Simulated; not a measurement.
All numbers below come from DFT PBE, scalar-relativistic, plane waves, PAW. All cells share a 420 eV cutoff and Γ-centred k meshes spaced at most about 0.3 Å⁻¹ (about 0.25 or finer for metals, 2π included). No spin polarisation in the final relaxations.

All energies are static (0 K, no zero-point motion). All come from trial cells, and lower structures may exist.

Question: These unrelaxed guesses for LaO2F2 are each relaxed within their symmetry. Order them by the energy at which they end, lowest first.
1.

```
La O F
1.0
     3.78773    0.00000    0.00000
    -1.89386    3.28027    0.00000
     0.00000    0.00000    6.58962
La O F
1 2 2
Direct
  0.00000 0.00000 0.50000
  0.66667 0.33333 0.22640
  0.66667 0.33333 0.77360
  0.00000 0.00000 0.00000
  0.33333 0.66667 0.50000
```

2.

```
La O F
1.0
     6.62836    0.00000    0.00000
     0.00000    6.62836    0.00000
     0.00000    0.00000    3.62695
La O F
2 4 4
Direct
  0.00000 0.00000 0.00000
  0.50000 0.50000 0.00000
  0.37478 0.87478 0.00000
  0.12522 0.37478 0.00000
  0.62522 0.12522 0.00000
  0.87478 0.62522 0.00000
  0.17314 0.67314 0.50000
  0.32686 0.17314 0.50000
  0.82686 0.32686 0.50000
  0.67314 0.82686 0.50000
```

3.

```
La O F
1.0
    -1.92253    1.92253    4.84600
     1.92253   -1.92253    4.84600
     1.92253    1.92253   -4.84600
La O F
1 2 2
Direct
  0.00000 0.00000 0.00000
  0.63088 0.63088 0.00000
  0.36912 0.36912 0.00000
  0.75000 0.25000 0.50000
  0.25000 0.75000 0.50000
```

4.

```
La O F
1.0
     1.76227   -6.57074    0.00000
     1.76227    6.57074    0.00000
     0.00000    0.00000    3.37933
La O F
1 2 2
Cartesian
  0.0000 0.0000 0.0000
  1.7623 -1.8049 1.6897
  1.7623 1.8049 1.6897
  1.7623 -3.8986 0.0000
  1.7623 3.8986 0.0000
```

Answer: 1 (ends in P-6m2, 0 meV/atom), 2 (ends in P4/mbm, 278 meV/atom), 3 (ends in I4/mmm, 0.34 eV/atom), 4 (ends in Cmmm, 0.57 eV/atom).

Weakly bound directions are ill-defined at this level, which has no dispersion term (Cmmm), and this can change margins and order among such cells. In P-6m2, I4/mmm, Cmmm an odd number of electrons in the primitive cell allows no gap without spin; a larger cell or a magnetic state could open one. A magnetic state wasn't ruled out in cells without spin, among them P-6m2, P4/mbm, I4/mmm, Cmmm. Cells relaxed within their symmetry can be saddle points. Some types were kept out of the candidates beforehand, so the set may lack a known form.

Timing: 4 of the runs behind this (PBE cell relaxation; inputs of 5 to 10 atoms) took 51 s to 5.1 min of wall time each, on one thread of AMD EPYC 7R43 (Zen 3). Launch command: `dft run input.yaml --threads 1 --pin off --max-ram 2560MiB --backend cpu --events-out ev --progress --plain --runs-dir out`. The hosts were shared, so the times are rough. The program was a development build.
